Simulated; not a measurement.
# Charge transition levels of Ag started on a Si site in β-Si3N4 (first site at 0.232, 0.406, 0.417 in fractions of the cell)

Supercell of 42 atoms (a = 7.625 Å, b = 7.625 Å, c = 8.731 Å, α = 90.00°, β = 90.00°, γ = 120.00°), the single k point (¼, ¼, ¼) without its symmetry partners, the program with PAW and plane waves, without spin–orbit coupling. Each charge state was relaxed with PBEsol; other functionals are single points on PBEsol atoms; where several starts ran, each row takes the lowest. The valence top and gap of the host come from its small cell on a dense mesh, with the band extrema sought between the mesh points, lined up by the mean potential. Energies hold the monopole and alignment terms (assumed dielectric constant 8) and put the Fermi level at the host's valence top.

PBEsol (host gap 4.19 eV):

| charge | energy less that of q = +1 (eV) | moment (μB) | nearest atoms to the placed atom or the middle of the vacant sites (Å) |
| --- | --- | --- | --- |
| +1* | 0.000 | 2.0 | N 1.93, N 1.96, N 2.09, N 2.09 |
| 0* | -0.394 | 1.0 | N 1.94, N 1.98, N 2.11, N 2.11 |
| −1 | 0.098 | 0.0 | N 1.95, N 1.97, N 2.13, N 2.17 |
| −2 | 2.003 | 1.0 | N 2.00, N 2.00, N 2.14, N 2.14 |
| −3 | 5.086 | 0 (no spin) | N 2.07, N 2.08, N 2.08, N 2.08 |

Task: Where do the PBEsol transition levels lie? A level (q/q′) is [E(q′) − E(q)]/(q − q′).

Result: Among the charges computed, from the valence top: (+1/0) at -0.39 eV (with a starred state), below the gap; (0/−1) at 0.49 eV (with a starred state); (−1/−2) at 1.90 eV; (−2/−3) at 3.08 eV.

HSE06 (host gap 5.76 eV):

```csv
charge,energy less that of q = −2 (eV),moment (μB),nearest atoms to the placed atom or the middle of the vacant sites (Å)
−2,0.000,1.0,"N 2.00, N 2.00, N 2.14, N 2.14"
−3,3.754,0 (no spin),"N 2.07, N 2.08, N 2.08, N 2.08"
```

Task: Where do the HSE06 transition levels lie? A level (q/q′) is [E(q′) − E(q)]/(q − q′).

Result: Among the charges computed, from the valence top: (−2/−3) at 3.75 eV.

r²SCAN (host gap 4.98 eV):

```csv
charge,energy less that of q = +1 (eV),moment (μB),nearest atoms to the placed atom or the middle of the vacant sites (Å)
+1,0.000,2.0,"N 1.93, N 1.96, N 2.09, N 2.09"
0,-0.259,1.0,"N 1.94, N 1.98, N 2.11, N 2.11"
−1,0.358,0.0,"N 1.95, N 1.97, N 2.13, N 2.17"
−2,2.334,1.0,"N 2.00, N 2.00, N 2.14, N 2.14"
```

Task: Where do the r²SCAN transition levels lie? A level (q/q′) is [E(q′) − E(q)]/(q − q′).

Result: Among the charges computed, from the valence top: (+1/0) at -0.26 eV, below the gap; (0/−1) at 0.62 eV; (−1/−2) at 1.98 eV.

Task: By HSE06 the formation energies against the elements at the valence top are 14.67 eV (q = −2), 18.44 eV (q = −3). Which of these states is stable with the Fermi level 1.44 eV above the valence top?

Result: E(q) + q·E_F gives 11.79 eV (q = −2), 14.12 eV (q = −3), so q = −2 (charges beyond the list could lie lower).

* the charge sits partly or wholly in a band of the host, so this cell can't place a level with this state, and a match or miss with it says little.

A level within a few tenths of an eV of an edge may be shallow, or near the edge only because that functional's gap is too small. A cell of this size at one k point can't place a shallow carrier.

Semilocal functionals tend to spread a hole or an electron that a hybrid traps, and a hybrid on PBEsol atoms lacks the distortion that traps it.

The alignment term reaches 0.83 eV here, and the levels are uncertain by a good part of that.

By PBEsol the host's top filled band at this k point lies 0.42 eV below the valence top and its lowest empty band 0.52 eV above the conduction edge. A charge in those bands shifts the levels by as much, and the point-charge term doesn't apply to it.

A level outside the gap means that one of its two charge states isn't stable for a Fermi level in the gap, in this cell.

Silver on the silicon site acts as a deep acceptor: the (−1/−2) level lies near the middle of the gap in PBEsol and somewhat lower in r²SCAN, while (−2/−3) lies in the upper part in both PBEsol and HSE06. Silver brings fewer valence electrons than the bonds to nitrogen require, leaving holes in antibonding Ag 4d–N 2p states that successive electrons fill. Formally, the −3 state corresponds to Ag(I) with a full d shell, and −2 to Ag(II) with one d hole, though covalency probably places much of that hole on nitrogen. The nearly equal Ag–N distances at −3, against two short and two long ones at −2, fit the loss of a Jahn–Teller distortion once the shell is full.

The preference for −2 over −3 at a Fermi level of 1.44 eV doesn't make −2 the ground state there: both semilocal functionals put (−1/−2) higher than this, which suggests that −1 is a serious competitor.

Wall times, where recorded: PBEsol single point (4 runs, 2 to 42 atoms), 2.1 to 6.9 s each on 7 to 8 threads, plus one NVIDIA GB300 GPU for one of the runs; r2SCAN single point (8 runs, 2 to 42 atoms), 2.2 to 30 s each on 2 to 8 threads; HSE06 single point (5 runs, 2 to 42 atoms), 33 to 93 s each on 2 to 7 threads; PBEsol relaxation (5 runs, 42 atoms), 21 to 58 s each on 7 threads. They ran on 2 to 8 threads of Arm Neoverse V2 (where recorded), plus one NVIDIA GB300 GPU for one of the runs. Launch command of the longest: `dft run in.yaml --threads 7 --pin off --max-ram 13300MiB --runs-dir r --events-out ev --progress --plain`. Each time covers all that its run computed. Some machines were shared, so the times are rough. The program was a development build.
